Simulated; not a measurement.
An input:

```yaml
crystal:
  lattice:
    - [3.7726980745, 0.0, 0.0]
    - [-1.8863490372, 3.2672523733, 0.0]
    - [0.0, 0.0, 12.1127039097]
  atoms:
    - { symbol: La, position: [0.0, 1.0, 1.0] }
    - { symbol: La, position: [0.0, 1.0, 0.5] }
    - { symbol: La, position: [0.3333333333, 0.6666666667, 0.75] }
    - { symbol: La, position: [0.6666666667, 0.3333333333, 0.25] }
hamiltonian:
  xc: pbe
  pseudopotentials:
    kind: paw
    paw:
      La: "pseudopotentials/La.paw"
basis:
  ecutwfc: 420
  fft_grid_basis: typed
kpoints:
  mp_grid: { grid: [13, 13, 4], shift: [0, 0, 0] }
magnetization:
  spin_polarized: false
scf:
  occupations: { method: fermi_dirac, width: 0.1 }
```

Output

```
Engine: dft, x86_64-unknown-linux-gnu
Pseudopotentials: kind: paw
Pseudopotential: La, paw, valence charge 11, recommended cutoff 420 eV (normal) 
Functional definition: PBE
  parameter kappa = 0.804
  parameter beta = 0.06672455060314922
  exchange = pbe_x(kappa = kappa, mu = beta*pi^2/3)
  correlation = pbe_c(beta = beta)
Crystal: 4 atoms, lattice volume = 149.306 Å³
Basis set: ecut = 420 eV, 2933 PW (Γ)
Bands: 27, of which v1, the nominal top of the filled ones, is band 22 counted from 1 (21 counted from 0)
Symmetry: 24 space group operations
Space group: P63/mmc (ITA 194), of the structure as read, at distance tolerance 5.3e-5 Å
k-points: 63 of 676
Non-local potential: La, projectors of the file, l = 0: 3, l = 1: 2, l = 2: 2, l = 3: 3
PAW form: soft (Blöchl's): semilocal exchange-correlation on the pseudo side does not see the compensation charge
PAW one-centre angular grid: La, 590 points (default); XC on 64 Gauss nodes
Initial density: superposition of atomic densities (neutral atoms: chi_scale 0, normalization atom), corrected by the library's trained network
Initial wavefunctions: pseudopotential atomic-orbital guess
Functional: x = pbe(κ = 0.804, μ = 0.2195149727645171), c = pbe(β = 0.06672455060314922)
SCF iter   1: F=—  HF=-25000.492327 eV  |F-HF|=—  |Δ(HF+E_count)|=         —  Δρ=3.14e-3  dr2=1.40e-2  ethr=1.77e-3  ⟨swp⟩=6.3  Hψ=8370  notcnv=0
SCF iter   2: F=—  HF=-25000.492877 eV  |F-HF|=—  |Δ(HF+E_count)|=   5.50e-4  Δρ=1.96e-3  dr2=6.04e-3  ethr=3.19e-5  ⟨swp⟩=2.4  Hψ=3589  notcnv=0
SCF iter   3: F=—  HF=-25000.494006 eV  |F-HF|=—  |Δ(HF+E_count)|=   1.13e-3  Δρ=3.42e-4  dr2=2.17e-4  ethr=1.37e-5  ⟨swp⟩=2.4  Hψ=2920  notcnv=0
SCF iter   4: F=—  HF=-25000.493987 eV  |F-HF|=—  |Δ(HF+E_count)|=   1.85e-5  Δρ=1.37e-4  dr2=2.27e-5  ethr=4.92e-7  ⟨swp⟩=2.1  Hψ=2838  notcnv=0
SCF iter   5: F=—  HF=-25000.493995 eV  |F-HF|=—  |Δ(HF+E_count)|=   8.15e-6  Δρ=3.13e-5  dr2=1.64e-6  ethr=5.16e-8  ⟨swp⟩=2.3  Hψ=2851  notcnv=0
SCF iter   6: F=—  HF=-25000.493996 eV  |F-HF|=—  |Δ(HF+E_count)|=   5.23e-7  Δρ=1.07e-5  dr2=2.33e-7  ethr=3.73e-9  ⟨swp⟩=2.6  Hψ=3215  notcnv=0
SCF iter   7: F=-25000.493996 eV  HF=-25000.493996 eV  |F-HF|=4.11e-10  |Δ(HF+E_count)|=   6.21e-9  Δρ=2.93e-6  dr2=1.46e-8  ethr=2.27e-10  ⟨swp⟩=2.9  Hψ=3644  notcnv=0
SCF 1 converged in 7 iterations: F = -25000.493996 eV  dr2 = 1.46e-8
SCF converged after 7 iterations
Free energy (F): -25000.493996 eV
Harris-Foulkes:  -25000.493996 eV  (|F-HF|=4.11e-10)
Internal energy: -25000.271281 eV  (E = F + TS)
E sigma→0 (E₀):  -25000.382638 eV
Entropy (-TS):   -0.222715 eV (-55.679 meV/atom)
Fermi energy:    10.972450 eV
--- Per-component energies (eV) ---
  E_band       = -184.017103
  E_kinetic    = 771.236298
  E_local      = -1344.112005  (includes V_loc(G=0)·N_el)
  E_nonlocal   = 378.728758
  E_hartree    = 425.394638
  E_xc         = -556.702774
  E_vxc        = -589.473235  (∫ρ·V_xc dr)
  E_paw        = -21663.378068  (= ΣΔE_a)
  E_vpaw       = -251.183323  (= ΣTr[D̂ρ^β])
  E_aug_tail   = -0.000001  (compensation charges beyond the density's cutoff)
  E_ewald      = -3011.438126
  E_smearing   = -0.222715  (= −TS)
  E_closure    = 0.000000  (closes the sum)
  Σ components = -25000.493996   (vs F -25000.493996, Δ=0.00e0)
```

Time and hardware: the run behind this (4 atoms in its input) took 23 s of wall time on one thread (processor not recorded). The program was a development build.
